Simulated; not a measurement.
**Calculated with an electronic-structure code: CuO, single run**

Run with:

```bash
dft run input.yaml --threads 1 --pin off --max-ram 2560MiB --backend cpu --events-out ev --progress --plain --runs-dir out
```

Input:

```yaml
crystal:
  lattice:
    - [2.09325581, 2.09325581, 0.0]
    - [-2.09325581, 2.09325581, 0.0]
    - [0.0, 0.0, 4.18651162]
  atoms:
    - { symbol: Cu, position: [0.0, 0.0, 0.0] }
    - { symbol: Cu, position: [0.5, 0.5, 0.5] }
    - { symbol: O, position: [0.0, 0.0, 0.5] }
    - { symbol: O, position: [0.5, 0.5, 0.0] }
kpoints:
  mp_grid: { grid: [6, 6, 4], shift: [0, 0, 0] }
magnetization:
  spin_polarized: true
scf:
  occupations: { method: gaussian, width: 0.0337 }
  n_extra_bands: 2
hamiltonian:
  pseudopotentials: { kind: paw }
  xc: pbe
  hubbard:
    projectors: all-electron-ortho-atomic
    sites: [{ species: Cu, l: d, u_eff: 2.74 }]
basis:
  ecutwfc: 420
output:
  forces: true
  stress: true
  eigenvalues: true
```

Origin of the cell: a known structure type with other elements, at an estimated volume, so it need not be a known compound.

Output (shortened):

```
SCF iter   1: F=—  HF=-14380.355711 eV  Δρ=4.00e-2  dr2=1.51e0  dr2_m=0.00e0  M=0.000 μB ∫|m|=0.000 μB
SCF iter   2: F=—  HF=-14379.461830 eV  Δρ=8.89e-2  dr2=8.37e-2  dr2_m=2.16e0  M=2.014 μB ∫|m|=2.014 μB
SCF iter   3: F=—  HF=-14380.056973 eV  Δρ=3.43e-2  dr2=7.84e-2  dr2_m=1.89e-1  M=1.278 μB ∫|m|=1.327 μB
SCF iter   4: F=—  HF=-14380.255311 eV  Δρ=2.35e-2  dr2=5.12e-2  dr2_m=8.63e-2  M=1.277 μB ∫|m|=1.322 μB  defer=4
SCF iter   5: F=—  HF=-14380.528559 eV  Δρ=1.57e-2  dr2=1.20e-1  dr2_m=8.58e-3  M=1.307 μB ∫|m|=1.343 μB  defer=4
SCF iter   6: F=—  HF=-14380.514521 eV  Δρ=4.58e-3  dr2=9.71e-3  dr2_m=2.06e-4  M=1.281 μB ∫|m|=1.313 μB  defer=5
SCF iter   7: F=—  HF=-14380.508504 eV  Δρ=1.44e-3  dr2=9.88e-4  dr2_m=6.15e-5  M=1.292 μB ∫|m|=1.322 μB  defer=5
SCF iter   8: F=—  HF=-14380.508114 eV  Δρ=8.49e-4  dr2=2.59e-4  dr2_m=1.64e-5  M=1.291 μB ∫|m|=1.319 μB  defer=5
SCF iter   9: F=—  HF=-14380.508230 eV  Δρ=2.49e-4  dr2=1.60e-5  dr2_m=6.59e-6  M=1.287 μB ∫|m|=1.316 μB  defer=5
SCF iter  10: F=—  HF=-14380.508234 eV  Δρ=1.52e-4  dr2=2.63e-6  dr2_m=4.45e-6  M=1.285 μB ∫|m|=1.313 μB  defer=5
SCF iter  11: F=—  HF=-14380.508241 eV  Δρ=1.03e-4  dr2=4.49e-6  dr2_m=5.65e-7  M=1.280 μB ∫|m|=1.307 μB  defer=5
SCF iter  12: F=—  HF=-14380.508242 eV  Δρ=1.83e-5  dr2=1.48e-7  dr2_m=2.84e-8  M=1.279 μB ∫|m|=1.306 μB  defer=5
SCF iter  13: F=-14380.508242 eV  HF=-14380.508242 eV  Δρ=7.19e-6  dr2=1.21e-8  dr2_m=6.69e-9  M=1.278 μB ∫|m|=1.306 μB
SCF iter  14: F=-14380.508242 eV  HF=-14380.508242 eV  Δρ=2.42e-6  dr2=2.67e-10  dr2_m=1.39e-9  M=1.279 μB ∫|m|=1.306 μB
SCF 1 converged in 14 iterations: F = -14380.508242 eV  dr2 = 2.67e-10
SCF converged after 14 iterations
Magnetization: 1.2786 μB (25.6393 up, 24.3607 down)
Absolute magnetization: 1.3036 μB (∫|ρ↑−ρ↓|, with the PAW one-centre terms)
Spin contamination: 0.0035 ħ² per cell (⟨S²⟩ above its minimum at these occupations)
Per-site moments (μB) at R_I (Å): [(0.385331, 0.863468), (0.385331, 0.863468), (0.248289, 0.863468), (0.248289, 0.863468)]
Free energy (F): -14380.508242 eV
Harris-Foulkes:  -14380.508242 eV  (|F-HF|=1.84e-10)
Internal energy: -14380.506194 eV  (E = F + TS)
E sigma→0 (E₀):  -14380.507218 eV
Entropy (-TS):   -0.002048 eV (-0.512 meV/atom)
Fermi energy:    13.480152 eV
--- Per-component energies (eV) ---
  E_band       = -775.750902
  E_kinetic    = 944.315786
  E_local      = -9074.310421  (includes V_loc(G=0)·N_el)
  E_nonlocal   = 891.160148
  E_hartree    = 3945.448596
  E_xc         = -323.424498
  E_vxc        = -415.277047  (∫ρ·V_xc dr)
  E_hubbard    = 1.179121  (on-site DFT+U / exact-exchange correction)
  E_vhub       = -23.600509  (the Hubbard potential's part of the band-sum identity)
  E_paw        = -3649.691686  (= ΣΔE_a)
  E_vpaw       = -988.939309  (= ΣTr[D̂ρ^β])
  E_aug_tail   = 0.004733  (compensation charges beyond the density's cutoff)
  E_ewald      = -7115.187974
  E_smearing   = -0.002048  (= −TS)
  Σ components = -14380.508242   (vs F -14380.508242, Δ=0.00e0)
--- Forces (eV/Å), atoms counted from 1 ---
  atom   1  Cu    -0.000000    -0.000000     0.000000
  atom   2  Cu    -0.000000    -0.000000    -0.000000
  atom   3  O     -0.000000     0.000000     0.000000
  atom   4  O     -0.000000    -0.000000     0.000000
  max |Σ_I F_I| component: 0.0 eV/Å
--- Stress (GPa, compression-positive) ---
       11.010753      -0.000000       0.000000
        0.000000      11.010753       0.000000
        0.000000       0.000000       7.935302
  P = ⅓ Tr σ = 9.9856 GPa (99.856 kbar)
Occupation matrices written to <dir>
```

Caveats: one start, so the magnetic state may not be the lowest; spin is on but no moment was typed; the k mesh is coarse if the cell is a metal.

The run took 4.7 s on 1 thread of Intel(R) Xeon(R) Platinum 8559C (Emerald Rapids) (shared host), peak memory 0.4 GiB, from the program's own first density.
